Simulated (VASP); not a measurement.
# CaO in VASP: relaxation of the atoms with PBE

Aim: the relaxation of the atoms of CaO with PBE.

All numbers are computed with VASP 6.6.1; they aren't measurements. Logs are shortened: lines on timing, memory, paths and dates and some standing lists are left out, and cuts for length are marked.

### 1 The structure

The cell holds a slab with vacuum, 4 atoms: a = 3.421 Å, b = 3.421 Å, c = 16.419 Å, α = 90.00°, β = 90.00°, γ = 90.00°.

The cell was built by a generator and needn't be a form met in nature.

### 2 Relaxation of the atoms, PBE

Input file INCAR:

```
  PREC = Accurate
  ENCUT = 520
  EDIFF = 1E-6
  ISMEAR = 0
  SIGMA = 0.03
  LREAL = F
  LASPH = T
  NELM = 120
  ALGO = Fast
  ISIF = 2
  LWAVE = F
  LCHARG = F
  LDIPOL = T
  IDIPOL = 3
  DIPOL = 0.5 0.5 0.500
  GGA = PE
  IBRION = 2
  NSW = 90
  EDIFFG = -0.01
  KPAR = 2
```

Input file KPOINTS:

```
Automatic mesh
0
Gamma
  8 8 1
```

Input file POSCAR:

```
CaO
1.0
    3.4209260200      0.0000000000      0.0000000000
    0.0000000000      3.4209260200      0.0000000000
    0.0000000000      0.0000000000     16.4189600000
Ca O
2 2
Direct
    0.0000000000      0.0000000000      0.4263363800
    0.5000000000      0.5000000000      0.5736636200
    0.5000000000      0.5000000000      0.4263363800
    0.0000000000      0.0000000000      0.5736636200
```

Potentials or basis: VASP PAW PBE potentials, release 64 (Ca_sv, O).

Started as:

```
$ cat potpaw_PBE.64/Ca_sv/POTCAR potpaw_PBE.64/O/POTCAR > POTCAR
$ mpirun -np 2 vasp_std > vasp.out
```

OUTCAR:

```text
PREC = Accurate
   ENCUT = 520
   EDIFF = 1E-6
   ISMEAR = 0
   LREAL = F
   LASPH = T
   NELM = 120
   ISIF = 2
   GGA = PE
   IBRION = 2
   NSW = 90
   EDIFFG = -0.01

 ion  position               nearest neighbor table
   1  0.000  0.000  0.426-   3 2.42   3 2.42   3 2.42   3 2.42   4 2.42
   2  0.500  0.500  0.574-   4 2.42   4 2.42   4 2.42   4 2.42   3 2.42
   3  0.500  0.500  0.426-   1 2.42   1 2.42   1 2.42   1 2.42   2 2.42
   4  0.000  0.000  0.574-   2 2.42   2 2.42   2 2.42   2 2.42   1 2.42

  LATTYP: Found a simple tetragonal cell.
 ALAT       =     3.4209260200
 C/A-ratio  =     4.7995659374

  Lattice vectors:

 A1 = (   3.4209260200,   0.0000000000,   0.0000000000)
 A2 = (   0.0000000000,   3.4209260200,   0.0000000000)
 A3 = (   0.0000000000,   0.0000000000,  16.4189600000)

Analysis of symmetry for initial positions (statically):
=====================================================================
 Subroutine PRICEL returns:
 Original cell was already a primitive cell.

 Routine SETGRP: Setting up the symmetry group for a
 simple tetragonal supercell.

 Subroutine GETGRP returns: Found 16 space group operations
 (whereof  8 operations were pure point group operations)
 out of a pool of 16 trial point group operations.

The static configuration has the point symmetry C_4v.
 The point group associated with its full space group is D_4h.

Analysis of symmetry for dynamics (positions and initial velocities):
=====================================================================
 Subroutine PRICEL returns:
 Original cell was already a primitive cell.

 Routine SETGRP: Setting up the symmetry group for a
 simple tetragonal supercell.

 Subroutine GETGRP returns: Found 16 space group operations
 (whereof  8 operations were pure point group operations)
 out of a pool of 16 trial point group operations.

The dynamic configuration has the point symmetry C_4v.
 The point group associated with its full space group is D_4h.

 Subroutine INISYM returns: Found 16 space group operations
 (whereof  8 operations are pure point group operations),
 and found     1 'primitive' translations

----------------------------------------------------------------------------------------

                                     Primitive cell

  volume of cell :     192.1467

  direct lattice vectors                    reciprocal lattice vectors
     3.420926020  0.000000000  0.000000000     0.292318511  0.000000000  0.000000000
     0.000000000  3.420926020  0.000000000     0.000000000  0.292318511  0.000000000
     0.000000000  0.000000000 16.418960000     0.000000000  0.000000000  0.060905197

  length of vectors
     3.420926020  3.420926020 16.418960000     0.292318511  0.292318511  0.060905197

  position of ions in fractional coordinates (direct lattice)
     0.000000000  0.000000000  0.426336380
     0.500000000  0.500000000  0.573663620
     0.500000000  0.500000000  0.426336380
     0.000000000  0.000000000  0.573663620

  ion indices of the primitive-cell ions
   primitive index   ion index
                 1           1
                 2           2
                 3           3
                 4           4

----------------------------------------------------------------------------------------

 KPOINTS: Automatic mesh

Automatic generation of k-mesh.
 Grid dimensions read from file:
 generate k-points for:    8    8    1

 Generating k-lattice:

  Cartesian coordinates                     Fractional coordinates (reciprocal lattice)
     0.036539814  0.000000000  0.000000000     0.125000000  0.000000000  0.000000000
     0.000000000  0.036539814  0.000000000     0.000000000  0.125000000  0.000000000
[... 25 lines left out ...]
  0.375000  0.250000  0.000000      8.000000
  0.500000  0.250000  0.000000      4.000000
  0.375000  0.375000  0.000000      4.000000
  0.500000  0.375000  0.000000      4.000000
  0.500000  0.500000  0.000000      1.000000
   k-points           NKPTS =     15   k-points in BZ     NKDIM =     15   number of bands    NBANDS=     20
   number of dos      NEDOS =    301   number of ions     NIONS =      4
   total plane-waves  NPLWV =  98784
   dimension x,y,z NGX =    28 NGY =   28 NGZ =  126
   dimension x,y,z NGXF=    56 NGYF=   56 NGZF=  252
   ions per type =               2   2
   NGX,Y,Z   is equivalent  to a cutoff of  13.61, 13.61, 12.76 a.u.
   NGXF,Y,Z  is equivalent  to a cutoff of  27.21, 27.21, 25.52 a.u.
 SYSTEM =  unknown system
   PREC   = accura    normal or accurate (medium, high low for compatibility)
   ISTART =      0    job   : 0-new  1-cont  2-samecut
   ICHARG =      2    charge: 1-file 2-atom 10-const
   ISPIN  =      1    spin polarized calculation?
   LNONCOLLINEAR =      F non collinear calculations
   LSORBIT =      F    spin-orbit coupling
   LASPH  =      T    aspherical Exc in radial PAW
   ENCUT  =  520.0 eV  38.22 Ry    6.18 a.u.   6.36  6.36 30.53*2*pi/ulx,y,z
   NELM   =    120;   NELMIN=  2; NELMDL= -5     # of ELM steps
   EDIFF  = 0.1E-05   stopping-criterion for ELM
   LREAL  =      F    real-space projection
   EDIFFG = -.1E-01   stopping-criterion for IOM
   NSW    =     90    number of steps for IOM
   IBRION =      2    ionic relax: 0-MD 1-quasi-New 2-CG
   NFREE  =      1    steps in history (QN), initial steepest desc. (CG)
   ISIF   =      2    stress and relaxation
   ISYM   =      2    0-nonsym 1-usesym 2-fastsym
   POTIM  = 0.5000    time-step for ionic-motion
   TEBEG  =    0.0;   TEEND  =   0.0 temperature during run
   PSTRESS=    0.0 pullay stress
   NELECT =      32.0000    total number of electrons
   NUPDOWN=      -1.0000    fix difference up-down
   EMIN   =  10.00;   EMAX   =-10.00  energy-range for DOS
   EFERMI =   0.00;   METHOD = LEGACY
   ISMEAR =     0;   SIGMA  =   0.03  broadening in eV -4-tet -1-fermi 0-gaus
   EFERMI_NEDOS =   21; number of points for ismear=-14 and -15
   IALGO  =     68    algorithm
   IMIX   =      4    mixing-type and parameters
     AMIX     =   0.40;   BMIX     =  1.00
     AMIX_MAG =   1.60;   BMIX_MAG =  1.00
  volume/ion in A,a.u.               =      48.04       324.17
  Fermi-wavevector in a.u.,A,eV,Ry     =   0.900701  1.702077 11.037886  0.811262
  Thomas-Fermi vector in A             =   2.023691
   LORBIT       =      0    0 simple, 1 ext, 2 COOP (PROOUT), +10 PAW based schemes
   GGA     = PE    functional components
   LHFCALC =     F    Hartree Fock is set to
   AEXX    =    0.0000 exact exchange contribution
   IVDW    =     0    specifies the selected vdW correction
   LEPSILON=     F    determine dielectric tensor
   LRPA    =     F    only Hartree local field effects (RPA)
 conjugate gradient relaxation of ions
 non-spin polarized calculation
 RMM-DIIS sequential band-by-band and
 Gauss-broadening in eV      SIGMA  =   0.03
  energy-cutoff  :      520.00
  volume of cell :      192.15
 maximum number of plane-waves:      5208
 NGX is ok and might be reduce to    28
   NGX = 13   NGY = 13   NGZ = 61

--------------------------------------- Ionic step        1  -------------------------------------------

 number of electron      31.9999987 magnetization

 Free energy of the ion-electron system (eV)
  ---------------------------------------------------
  ext. energy  EPLUGINS =         0.00000000
  ---------------------------------------------------
  free energy    TOTEN  =       -24.67260248 eV

  energy without entropy =      -24.67260248  energy(sigma->0) =      -24.67260248

------------------------ aborting loop because EDIFF is reached ----------------------------------------

  FORCE on cell =-STRESS in cart. coord.  units (eV):
  Direction    XX          YY          ZZ          XY          YZ          ZX
  --------------------------------------------------------------------------------------
  -------------------------------------------------------------------------------------
  Total       -3.1064785     -3.1064785     -1.2504391      0.0000000      0.0000000     -0.0000000
  in kB      -25.9027533    -25.9027533    -10.4265374      0.0000000      0.0000000     -0.0000000
  external PRESSURE =     -20.7440147 kB  Pullay stress =       0.0000000 kB
[... 101 lines left out ...]
--------------------------------------- Ionic step        4  -------------------------------------------

 number of electron      31.9999990 magnetization

 dipolmoment           0.000000      0.000000      0.000000 electrons x Angstroem

------------------------ aborting loop because EDIFF is reached ----------------------------------------

  FORCE on cell =-STRESS in cart. coord.  units (eV):
  Direction    XX          YY          ZZ          XY          YZ          ZX
  --------------------------------------------------------------------------------------
  -------------------------------------------------------------------------------------
  Total       -2.6500656     -2.6500656     -0.1040453      0.0000000      0.0000000      0.0000000
  in kB      -22.0970449    -22.0970449     -0.8675611      0.0000000      0.0000000      0.0000000
  external PRESSURE =     -15.0205503 kB  Pullay stress =       0.0000000 kB
[... 25 lines left out ...]
--------------------------------------- Ionic step        5  -------------------------------------------

 number of electron      31.9999990 magnetization

 dipolmoment           0.000000      0.000000     -0.000000 electrons x Angstroem

 Free energy of the ion-electron system (eV)
  ---------------------------------------------------
  ext. energy  EPLUGINS =         0.00000000
  ---------------------------------------------------
  free energy    TOTEN  =       -24.70207335 eV

  energy without entropy =      -24.70207335  energy(sigma->0) =      -24.70207335

 E-fermi :  -1.8283     XC(G=0):  -3.8442

 val. band max:       -2.0525770604   @ k =   0.0000   0.0000   0.0000
 cond. band min:       0.5334577519   @ k =   0.0000   0.0000   0.0000
 fundamental gap:      2.5860348124
 Fermi energy:        -1.8283227188

 k-point     1 :       0.0000    0.0000    0.0000
  band No.  band energies     occupation
      1     -40.1838      2.00000
      2     -40.1134      2.00000
      3     -21.5767      2.00000
      4     -21.2601      2.00000
      5     -21.0841      2.00000
      6     -21.0841      2.00000
[... 334 lines left out ...]
     19       4.5930      0.00000
     20       4.5935      0.00000

------------------------ aborting loop because EDIFF is reached ----------------------------------------

 vacuum level on the upper side and lower side of the slab       (xc-potential included)        -0.008        -0.008

  FORCE on cell =-STRESS in cart. coord.  units (eV):
  Direction    XX          YY          ZZ          XY          YZ          ZX
  --------------------------------------------------------------------------------------
  -------------------------------------------------------------------------------------
  Total       -2.6254504     -2.6254504     -0.0533888      0.0000000      0.0000000      0.0000000
  in kB      -21.8917955    -21.8917955     -0.4451720      0.0000000      0.0000000      0.0000000
  external PRESSURE =     -14.7429210 kB  Pullay stress =       0.0000000 kB
[... 19 lines left out ...]
  FREE ENERGIE OF THE ION-ELECTRON SYSTEM (eV)
  ---------------------------------------------------
  free  energy   TOTEN  =       -24.7020733456 eV

  energy  without entropy=      -24.7020733456  energy(sigma->0) =      -24.70207335

 reached required accuracy - stopping structural energy minimisation

 vacuum level on the upper side and lower side of the slab         1.835         1.835
```

Run time: 1.9 min. Hardware: 2 MPI ranks of AMD EPYC 9R14 (Zen 4), shared host; peak memory 0.31 GiB.

Results:

| Item | Value |
| --- | --- |
| Free energy | -24.7021 eV |
| Energy gained by relaxing | 7.4 meV/atom |
| Ionic steps | 5 |
| Largest force after relaxing | 0.006 eV/Å |
| Band gap on the k mesh | 2.59 eV, direct |

Forces in eV/Å, atoms in the order of the input:
```
Ca   0.000  0.000  0.001
Ca   0.000  0.000 -0.001
O    0.000  0.000 -0.006
O    0.000  0.000  0.006
```

The path:
```tsv
step	energy change (eV)	largest force (eV/Å)	pressure (GPa)
1	0.0000	0.3385	-2.07
2	-0.0120	0.2607	-1.95
3	-0.0293	0.0473	-1.52
4	-0.0293	0.0430	-1.50
5	-0.0295	0.0061	-1.47
```

Final structure:
```
Ca O
1.0
     3.42093    0.00000    0.00000
     0.00000    3.42093    0.00000
     0.00000    0.00000   16.41896
Ca O
2 2
Direct
  0.00000 0.00000 0.42845
  0.50000 0.50000 0.57155
  0.50000 0.50000 0.43034
  0.00000 0.00000 0.56966
```

Levels at points of the mesh, in eV from the valence-band top:
| k point | band 13 | band 14 | band 15 | band 16 | band 17 | band 18 | band 19 | band 20 |
| --- | --- | --- | --- | --- | --- | --- | --- | --- |
| (0.00, 0.00, 0.00) | -0.27 | -0.27 | 0.00 | 0.00 | 2.59 | 3.22 | 3.96 | 4.27 |
| (0.50, 0.00, 0.00) | -1.03 | -1.03 | -0.87 | -0.87 | 5.18 | 5.18 | 5.90 | 5.90 |
| (0.50, 0.50, 0.00) | -0.54 | -0.54 | -0.53 | -0.53 | 4.48 | 4.48 | 6.65 | 6.65 |

As with any semilocal functional, this PBE gap is likely too small.
